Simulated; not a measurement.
**Equation of state of silicon, beta-Sn type**

All numbers below come from DFT, PBE, plane waves (420 eV) with PAW, scalar-relativistic.

The cell is scaled uniformly from the relaxed one, with fractional coordinates and shape fixed. Energies are extrapolated to zero smearing, pressures are those at the given smearing. Because the bonds are stretched with the cell, B₀ of this curve lies above the true bulk modulus of such a structure. Magnetic state: spin not included.

| V (Å³/atom) | E − E₀ (meV/atom) | P (GPa) |
| --- | --- | --- |
| 13.519 | 94.1 | 18.38 |
| 14.133 | 38.6 | 10.88 |
| 14.748 | 8.9 | 4.85 |
| 15.362 | 0.0 | 0.01 |
| 15.977 | 7.7 | -3.86 |
| 16.591 | 28.8 | -6.95 |
| 17.206 | 60.4 | -9.37 |

Task: Fit a third-order Birch-Murnaghan equation.

Result: V₀ = 15.36 Å³/atom, B₀ = 108 GPa, B₀′ = 4.5.

Timing: 7 timed runs behind this (PBE equation of state; inputs of 2 atoms) needed 11 to 18 s of wall time each (median 16 s), on one thread of Intel Xeon Platinum 8259CL (Skylake/Cascade Lake). The hosts were shared with other jobs. The program was a development build.
